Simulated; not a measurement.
**BaScIn: convergence with k mesh**

The system is BaScIn.

```
Ba Sc In
1.0
     1.99734    1.15316    7.44253
    -1.99734    1.15316    7.44253
     0.00000   -2.30633    7.44253
Ba Sc In
1 1 1
Cartesian
  0.0000 0.0000 6.0095
  0.0000 0.0000 16.3721
  0.0000 0.0000 22.2735
```

The cell was built by a generator and needn't be a form met in nature.

* Program: an electronic-structure code
* Task: convergence study
* Functional: PBE
* Potentials or basis: built-in PAW
* Cutoff: 420 eV (not typed: the program's choice for these potentials)
* k mesh: 3 × 3 × 3
* Occupations: gaussian, width 0.05 eV
* Spin: spin-orbit coupling, no magnetisation

These are the settings of the first run; the series varies k mesh, with any setting tied to it.

Hardware: 2 threads of Arm Neoverse V2, with other jobs on the host.

| k mesh | energy less the tightest run, at zero smearing (meV/atom) | pressure (GPa) | largest force (eV/Å) | SCF cycles | CPU time (s) | peak memory (GiB) |
| --- | --- | --- | --- | --- | --- | --- |
| 3 × 3 × 3 | 76.14 | 20.51 | 6.871 | 12 | 10 | 0.66 |
| 4 × 4 × 4 | 18.74 | 20.49 | 7.207 | 11 | 20 | 0.69 |
| 5 × 5 × 5 | 12.10 | 20.43 | 6.971 | 11 | 28 | 0.73 |
| 6 × 6 × 6 | 3.51 | 20.28 | 6.901 | 11 | 46 | 0.79 |
| 7 × 7 × 7 | 2.08 | 20.31 | 6.932 | 11 | 64 | 0.86 |
| 9 × 9 × 9 | 0.01 | 20.30 | 6.899 | 11 | 120 | 1.1 |
| 11 × 11 × 11 | -0.09 | 20.33 | 6.899 | 11 | 200 | 1.4 |
| 13 × 13 × 13 | 0.00 | 20.33 | 6.895 | 11 | 300 | 1.8 |

Against the tightest run, the energy stays within 1 meV/atom from 9 × 9 × 9 on; the pressure stays within 0.1 GPa from 6 × 6 × 6 on; the largest force stays within 0.005 eV/Å from 9 × 9 × 9 on. Meshes of other sizes hit other points, so gaps and Fermi surfaces needn't settle smoothly. The tightest run that finished is the yardstick and may itself not be fully converged.

Caveat, for the tightest run too: so large a pressure means that the cell lies far from this level's equilibrium, or that cutoff or potentials fall short; forces of over 1 eV/Å show positions far from the minimum, so gaps and moduli don't describe the material at rest.
